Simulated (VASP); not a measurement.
SmClO: single point with LDA+U

Crystal: SmClO.

```
CELL_PARAMETERS angstrom
3.92458 0.00000 0.00000
0.00000 3.92458 0.00000
0.00000 0.00000 6.91910
ATOMIC_POSITIONS crystal
Sm 0.50000 0.00000 0.20580
Sm 0.00000 0.50000 0.79420
O 0.00000 0.00000 0.00000
O 0.50000 0.50000 0.00000
Cl 0.50000 0.00000 0.64970
Cl 0.00000 0.50000 0.35030
```

The cell was built by a generator and isn't the measured one.

```
Program             : VASP 6.6.1
Task                : single point
Functional          : LDA
Potentials or basis : VASP PAW PBE potentials, release 64 (Sm, O, Cl)
Cutoff              : 520 eV
k mesh              : 5 × 5 × 3
Occupations         : gaussian, width 0.05 eV
Spin                : collinear spin, typed start
Starting moments    : [5.0, 5.0, 0.0, 0.0, 0.0, 0.0] μB
Hubbard terms       : Sm f U = 4.0 eV
```

```yaml
Pressure: -9.6 GPa
Largest_force: 3.843 eV/Å
Band_gap_on_the_k_mesh: 0.31 eV, indirect (least direct gap 0.32 eV)
Net_moment: 10.00 μB per cell
Site_moments: Sm +5.02; O -0.12; Cl -0.03 μB
Valence_electrons_inside_the_program's_atomic_spheres: Sm 13.29; O 4.93; Cl 5.10
```

Forces in eV/Å, atoms in the order of the input:
```
Sm   0.000  0.000 -3.843
Sm   0.000  0.000  3.843
O    0.000  0.000  0.000
O    0.000  0.000  0.000
Cl   0.000  0.000 -0.872
Cl   0.000  0.000  0.872
```

Stress tensor (GPa, compression positive):
```
 -6.95   0.00   0.00
  0.00  -6.95   0.00
  0.00   0.00 -14.84
```

Levels at points of the mesh, in eV from the valence-band top:
Spin up:
```
           k point  band 30  band 31  band 32  band 33  band 34  band 35  band 36  band 37  band 38  band 39
(0.00, 0.00, 0.00)    -2.09    -2.09    -1.19    -0.03    -0.03     0.31     0.37     0.41     0.44     2.46
```
Spin down:
```csv
k point,band 20,band 21,band 22,band 23,band 24,band 25,band 26,band 27,band 28,band 29
"(0.00, 0.00, 0.00)",-2.64,-2.57,-1.19,-0.30,-0.30,2.08,3.11,3.17,3.27,3.89
```

Eigenvalues of the final occupation matrices:
```csv
site,spin,trace,eigenvalues
site 1 f,1,5.11,0.05 0.12 0.99 0.99 0.99 0.99 0.99
site 1 f,2,0.06,0.01 0.01 0.01 0.01 0.01 0.01 0.02
site 2 f,1,5.11,0.05 0.12 0.99 0.99 0.99 0.99 0.99
site 2 f,2,0.06,0.01 0.01 0.01 0.01 0.01 0.01 0.02
```

Wall time 4.2 min on 1 thread of Intel(R) Xeon(R) 6975P-C (Granite Rapids) (shared host), peak memory 0.26 GiB.

The gap isn't set beside the measured one, since this odd mesh misses points on the zone boundary.

Caveat: the magnetic or orbital state may not be the lowest; the PAW data sets were made with another functional, which shifts forces and pressure a little; spin-orbit coupling is left out, which moves the levels of the heavy elements; an odd mesh through Γ misses points on the zone boundary, where band edges often lie. The state reached can hang on the start; a lower one may exist.
